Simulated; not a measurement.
Computed with an electronic-structure code, DFT PBE, scalar-relativistic, plane waves, PAW. All cells share a 420 eV cutoff and Γ-centred k meshes spaced at most about 0.3 Å⁻¹ (about 0.25 or finer for metals, 2π included). No spin polarisation.

Temperature and zero-point effects are left out.

Two relaxed structures of W₃Br:

A.

```xyz
4
Lattice="5.0648 0.0000 0.0000 0.0000 5.0648 0.0000 0.0000 0.0000 2.7686" Properties=species:S:1:pos:R:3 pbc="T T T"
W     0.0000    0.0000    0.0000
W     0.0000    2.5324    1.3843
W     2.5324    0.0000    1.3843
Br    2.5324    2.5324    1.3843
```

B.

```xyz
4
Lattice="-1.9248 1.9248 4.5337 1.9248 -1.9248 4.5337 1.9248 1.9248 -4.5337" Properties=species:S:1:pos:R:3 pbc="T T T"
W     0.0000    0.0000    4.5337
W     1.9248    0.0000    2.2669
W     0.0000    1.9248    2.2669
Br    0.0000    0.0000    0.0000
```

Question: Which would you expect to be lower, and how large is the difference?

Answer: A is lower, by 225 meV/atom. A has space group P4/mmm (No. 123), 17.8 Å³/atom and no gap on its mesh; B has W and Br ordered on fcc sites, space group I4/mmm (No. 139), 16.8 Å³/atom and no gap. Counting W atoms around Br (those within 1.25 times the shortest such distance or 1.15 times the sum of covalent radii; a plus sign parts nearer from farther groups), A has Br 4 and B has Br 4+8. The lower one is the more open, so pressure narrows the difference. Even the lower one lies +1.20 eV/atom against the reference forms of the elements (uncorrected), so neither is stable at this level. In A, W on a site of symmetry 4/mmm has 10 W at 2.77–2.89 Å; W on a site of symmetry mmm has 2 Br at 2.53 Å and 6 W at 2.77–2.89 Å; Br has 4 W at 2.53 Å and 2 Br at 2.77 Å. In B, around W on a site of symmetry 4/mmm lie 4 Br at 2.72 Å and 8 W at 2.97 Å; W on a site of symmetry -4m2 has 4 W at 2.72 Å, 4 Br at 2.97 Å and 4 W at 2.97 Å; Br has 4 W at 2.72 Å and 8 W at 2.97 Å. Both come from invented guesses. The lowest form computed isn't among them: it has space group P4/nmm (No. 129), 19.9 Å³/atom and lies 0.93 eV/atom below the best shown.

Spin–orbit coupling, which can matter for W, is left out. In P4/mmm, I4/mmm an odd number of electrons in the primitive cell allows no gap without spin; a larger cell or a magnetic state could open one. A magnetic state wasn't ruled out in cells without spin, among them P4/mmm, I4/mmm. Cells relaxed within their symmetry can be saddle points. Some structure types and database cells were kept out of the candidates from the start, so a known form may be missing.
